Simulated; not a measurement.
The elements of this relaxed trial crystal are hidden behind letters.

```
lattice vectors (Å)
   4.0870    0.0000    0.0000
   0.0000    4.0870    0.0000
   0.0000    0.0000   11.7078
fractional positions
X 0.0000 0.0000 0.0000
Z 0.5000 0.5000 0.2383
Z 0.0000 0.0000 0.5000
Z 0.5000 0.5000 0.7617
Q 0.5000 0.0000 0.3691
Q 0.0000 0.5000 0.6309
Q 0.5000 0.0000 0.8931
Q 0.0000 0.5000 0.1069
```

Computed with DFT PBE, scalar-relativistic, plane waves, PAW. The final run on the 8-atom cell used 420 eV, a Γ-centred 8×8×4 mesh, 0.02 eV smearing and no spin polarisation.

| Property | Result |
| --- | --- |
| Space group | P-4m2 (No. 115) |
| Conventional cell | a = 4.087 Å, c = 11.708 Å |
| Volume per atom | 24.45 Å³ |
| Density | 4.51 g/cm³ |
| Formation energy | −0.686 eV/atom |
| Gap on the 8×8×4 mesh of the 8-atom cell | 1.17 eV |

Energies are uncorrected and count from the elements' standard states at the same level.

Task: X is a d-block element of period 4, Z is a d-block element of period 5 and Q is a p-block element of period 3. Which elements are they?

Result: X = Zn, Z = Cd, Q = S, so the formula is ZnCd3S4. Density times volume gives a mean mass of 4.51 × 24.45/1.6605 = 66.4 u per atom, and this set has 66.4 u. Zn has 4 S at 2.40 Å; Cd on a site of symmetry 2mm is surrounded by 4 S at 2.55–2.56 Å; S on its first site is surrounded by 4 Cd at 2.55 Å; 2 more sites not described. Other sets within the hints have nearly the same mass, so mass alone doesn't settle it; this one was computed.

Kohn–Sham gaps at this level usually fall short of measured ones. A later test with randomly moved atoms came back to the same energy, though modes that don't fit the test's cell weren't probed.

Wall times with 8 atoms in the input, where recorded: PBE single point, 2.5 s; PBE cell relaxation, 30 s. They ran on 4 threads of Arm Neoverse V2. Launch command: `dft run input.yaml --threads 4 --pin off --max-ram 8192MiB --backend cpu --events-out ev --progress --plain --runs-dir out`. The times give a sense of scale, and aren't a controlled comparison. The hosts were shared, so the times are rough. The program was a development build.
